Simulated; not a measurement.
Computed with DFT PBE, scalar-relativistic, plane waves, PAW. Settings: cutoff 420 eV, Γ-centred meshes spaced at most about 0.3 Å⁻¹, and about 0.25 Å⁻¹ or finer for metals (2π included), Gaussian smearing. Spin is collinear in cells that carry moments; the others ran without spin or lost their moments.

All energies are static (0 K, no zero-point motion).

Compare these two cells of Te3MoPt, each relaxed at this level.

A. (no moments)

```
Te Mo Pt
1.0
     5.20330    0.00000    0.00000
     0.00000    5.20330    0.00000
     0.00000    0.00000    5.20330
Te Mo Pt
3 1 1
Direct
  0.00000 0.50000 0.50000
  0.50000 0.00000 0.50000
  0.50000 0.50000 0.00000
  0.50000 0.50000 0.50000
  0.00000 0.00000 0.00000
```

B. (parallel moments up to 3.9 μB, with smaller opposite ones on Te)

```
Pt Mo Te
1.0
     5.29986    0.00000    0.00000
     0.00000    5.29986    0.00000
     0.00000    0.00000    5.29986
Pt Mo Te
1 1 3
Direct
  0.50000 0.50000 0.50000
  0.00000 0.00000 0.00000
  0.50000 0.00000 0.50000
  0.00000 0.50000 0.50000
  0.50000 0.50000 0.00000
```

Question: Which placement of the atoms is lower in energy, and by how much?

Answer: A is lower, by 71 meV/atom. The two share one framework of sites and differ in which element sits where. A has the antiperovskite type, space group Pm-3m (No. 221), 28.2 Å³/atom and no gap on its mesh; B has the antiperovskite type, space group Pm-3m (No. 221), 29.8 Å³/atom and no gap. Counting Te atoms around Mo and Pt (those within 1.25 times the shortest such distance or 1.15 times the sum of covalent radii; the shortest distance is added where it is long for a bond), A has Mo 6, Pt 12 from 3.7 Å and B has Mo 12 from 3.7 Å, Pt 6. Their magnetic states differ too. The denser one is the lower, and pressure would at first widen the difference. Even the lower one lies +0.90 eV/atom against the reference forms of the elements (uncorrected), so neither is stable at this level. In A, Te is surrounded by 2 Mo at 2.60 Å, 4 Pt at 3.68 Å and 8 Te at 3.68 Å; around Mo lie 6 Te at 2.60 Å; Pt has 12 Te at 3.68 Å. In B, Pt is surrounded by 6 Te at 2.65 Å; around Mo lie 12 Te at 3.75 Å; Te has 2 Pt at 2.65 Å, 4 Mo at 3.75 Å and 8 Te at 3.75 Å. Both come from invented guesses. The lowest form computed isn't among them: it has space group P4mm (No. 99), 28.3 Å³/atom and lies 0.51 eV/atom below the best shown.

These runs have no spin–orbit coupling, which can matter for Pt and Te. Another magnetic order may lie lower. Cells relaxed within their symmetry can be saddle points.
